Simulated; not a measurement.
**FeAgO2, settings compared**

Input:

```yaml
crystal:
  lattice:
    - [3.00890568, 0.0, 0.0]
    - [-1.50445284, 2.60579318, 0.0]
    - [0.0, -1.73719174, 6.21941321]
  atoms:
    - { symbol: Fe, position: [0.5, 0.0, 0.5] }
    - { symbol: O, position: [0.1119, 0.2238, 0.3357] }
    - { symbol: O, position: [0.8881, 0.7762, 0.6643] }
    - { symbol: Ag, position: [0.0, 0.0, 0.0] }
  symmetry: { tolerance: 0.0003 }
kpoints:
  mp_grid: { grid: [7, 7, 7], shift: [0, 0, 0] }
magnetization:
  spin_polarized: false
scf:
  occupations: { method: gaussian, width: 0.0112 }
hamiltonian:
  pseudopotentials: { kind: paw }
  xc: pbe
basis:
  ecutwfc: 420
output:
  forces: true
  stress: true
  eigenvalues: true
  write_density: true
  write_potential: true
  elf: true
  volumetric_format: npy
```

Launch command:

```bash
dft run input.yaml --threads 1 --pin off --max-ram 2560MiB --backend cpu --events-out ev --progress --plain --runs-dir out
```

Origin of the cell: a known structure type with other elements, at an estimated volume, so it need not be a known compound.

Output of this run (shortened):

```
Warning: crystal.lattice misses the space group found at crystal.symmetry.tolerance 3.0e-4 in a digit that the deck types, which is why this is a warning: making the lattice exact moves one o […]
Pseudopotentials: kind: paw
Pseudopotential: Fe, paw, valence charge 16, recommended cutoff 420 eV (normal), Fe.paw
Pseudopotential: O, paw, valence charge 6, recommended cutoff 420 eV (normal), O.paw
Pseudopotential: Ag, paw, valence charge 19, recommended cutoff 420 eV (normal), Ag.paw
Functional definition: PBE
  exchange = pbe_x(kappa = kappa, mu = beta*pi^2/3)
  correlation = pbe_c(beta = beta)
Crystal: 4 atoms, lattice volume = 48.764 Å³
Basis set: ecut = 420 eV, 915 PW (Γ), exchange–correlation on 48×48×90 points (8 copies of the dense FFT grid, shifted against one another)
Bands: 29, of which v1, the nominal top of the filled ones, is band 24 counted from 1 (23 counted from 0)
Symmetry: 12 space group operations
[… 8 lines left out …]
Initial density: superposition of atomic densities (neutral atoms: chi_scale 0, normalization atom), corrected by the library's trained network
Functional: x = pbe(κ = 0.804, μ = 0.219515), c = pbe(β = 0.066725)
SCF iter   1: F=—  HF=-13203.764636 eV  Δρ=6.94e-3  dr2=2.04e-2
SCF iter   2: F=—  HF=-13203.768165 eV  Δρ=1.03e-2  dr2=1.90e-2  defer=50
SCF iter   3: F=—  HF=-13203.765208 eV  Δρ=4.84e-3  dr2=8.73e-3  defer=50
SCF iter   4: F=—  HF=-13203.764345 eV  Δρ=2.10e-3  dr2=1.91e-3  defer=50
SCF iter   5: F=—  HF=-13203.764167 eV  Δρ=5.61e-4  dr2=1.52e-4  defer=50
SCF iter   6: F=—  HF=-13203.764162 eV  Δρ=4.49e-4  dr2=9.15e-5  defer=50
SCF iter   7: F=—  HF=-13203.763984 eV  Δρ=9.19e-5  dr2=5.25e-6  defer=50
SCF iter   8: F=—  HF=-13203.763983 eV  Δρ=3.94e-5  dr2=6.20e-7  defer=50
SCF iter   9: F=-13203.763983 eV  HF=-13203.763983 eV  Δρ=1.20e-5  dr2=6.84e-8
SCF 1 converged in 9 iterations: F = -13203.763983 eV  dr2 = 6.84e-8
SCF converged after 9 iterations
Free energy (F): -13203.763983 eV
Harris-Foulkes:  -13203.763983 eV  (|F-HF|=3.91e-8)
Internal energy: -13203.762853 eV  (E = F + TS)
E sigma→0 (E₀):  -13203.763418 eV
Entropy (-TS):   -0.001131 eV (-0.283 meV/atom)
Fermi energy:    11.959014 eV
--- Per-component energies (eV) ---
  E_band       = -613.899046
  E_kinetic    = 1217.038980
  E_local      = -5762.754721  (includes V_loc(G=0)·N_el)
  E_nonlocal   = 396.527379
  E_hartree    = 2440.640693
  E_xc         = -446.043158
  E_vxc        = -569.313812  (∫ρ·V_xc dr)
  E_paw        = -5581.502626  (= ΣΔE_a)
  E_vpaw       = -776.679213  (= ΣTr[D̂ρ^β])
  E_aug_tail   = 0.005902  (compensation charges beyond the density's cutoff)
  E_ewald      = -5467.675302
  E_smearing   = -0.001131  (= −TS)
  Σ components = -13203.763983   (vs F -13203.763983, Δ=0.00e0)
--- Forces (eV/Å), atoms counted from 1 ---
  atom   1  Fe     0.000000     0.000000     0.000000
  atom   2  O      0.000000     0.000000     1.533038
  atom   3  O     -0.000000    -0.000000    -1.533038
  atom   4  Ag     0.000000    -0.000000     0.000000
  max |Σ_I F_I| component: 4.63e-18 eV/Å
--- Stress (GPa, compression-positive) ---
      -14.699861      -0.000000       0.000000
        0.000000     -14.699861       0.000003
        0.000000       0.000003      -5.856648
  P = ⅓ Tr σ = -11.7521 GPa (-117.521 kbar)
```

The same input was run again with these changes:

1. `accuracy` default → low
2. `scf.convergence.dr2_threshold` default → 1.0e-06
3. `scf.lower_state_search` default → standard
4. `scf.max_iter` default → [1, 2]

| run | end | SCF iterations | P (GPa) | max force component (eV/Å) | moment (μB) | ΔE(σ→0) (meV/atom) |
| --- | --- | --- | --- | --- | --- | --- |
| base | converged | 9 | -11.75 | 1.533 | – | 0 |
| 1 | converged | 9 | -11.75 | 1.533 | – | 0.00 |
| 2 | converged | 8 | -11.75 | 1.533 | – | 0.00 |
| 3 | converged | 9 | -11.75 | 1.533 | – | 0.00 |
| 4 | input refused | 0 | – | – | – | – |

Energies are compared only where functional, datasets, charge and starting cell are the same.

Caveats of the base run: no spin polarisation, so a magnetic state may lie lower; the k mesh is coarse if the cell is a metal.

Run 2: the SCF threshold is loose for forces.

The base run ran for 5.8 s on 1 thread of Intel(R) Xeon(R) Platinum 8259CL CPU @ 2.50GHz (Skylake/Cascade Lake) (shared host), peak memory 0.51 GiB, from the program's own first density.
